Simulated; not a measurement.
Theory: DFT PBE, scalar-relativistic, plane waves, PAW, and for the lanthanide a 4f-in-core norm-conserving potential. All cells share a 690 eV cutoff and Γ-centred k meshes spaced at most about 0.3 Å⁻¹ (about 0.25 or finer for metals, 2π included). No spin polarisation.

All energies are static (0 K, no zero-point motion).

Question: Which of these relaxed structures of SmTa₃Cl₂ is the lowest in energy?
A. Space group P3m1 (No. 156), trigonal, a = 4.837 Å, c = 6.697 Å. Sm has 6 Cl at 2.79–2.95 Å, 1 Ta at 3.10 Å and 4 Ta at 3.60–3.73 Å; around Ta on its first site lie 1 Cl at 2.44 Å, 6 Ta at 2.86–2.90 Å and 3 Sm at 3.73 Å; around Ta on its second site lie 1 Cl at 2.49 Å and 6 Ta at 2.80–2.90 Å; Cl on its first site is surrounded by 1 Ta at 2.44 Å, 3 Sm at 2.79 Å and 3 Cl at 2.97 Å; 2 more sites not described.
B. Space group P4mm (No. 99), tetragonal, a = 4.459 Å, c = 6.991 Å. Around Sm lie 4 Cl at 2.90 Å and 8 Ta at 3.36–3.45 Å; Ta on a site of symmetry 4mm has 4 Ta at 2.67 Å and 4 Sm at 3.36 Å; Ta on a site of symmetry 2mm is surrounded by 1 Cl at 2.51 Å, 2 Ta at 2.67 Å, 4 Ta at 3.15 Å and 2 Sm at 3.45 Å; around Cl lie 1 Ta at 2.51 Å, 2 Sm at 2.90 Å and 4 Cl at 3.15 Å.

Answer: A. The other, B, lies 67 meV/atom higher. Counting Cl atoms around Sm and Ta (those within 1.25 times the shortest such distance or 1.15 times the sum of covalent radii, 1.27 where that leaves under three; a plus sign parts nearer from farther groups; the shortest distance is added where it exceeds 1.18 times the sum of covalent radii; a slash parts the counts of unlike sites): A has Sm 6, Ta 1/6+3 from 3.8 Å; B has Sm 4, Ta 1/4+4 from 3.8 Å. Origin: A, invented, then shaken at random and relaxed again; B, invented.

These runs have no spin–orbit coupling, which can matter for Ta. A magnetic state wasn't ruled out in cells without spin, among them P3m1, P4mm. Cells relaxed within their symmetry can be saddle points. Some candidate types were left out of the draw beforehand, so a known form may be missing.

The lanthanide is trivalent by construction, without f bands, f moments or other valences.
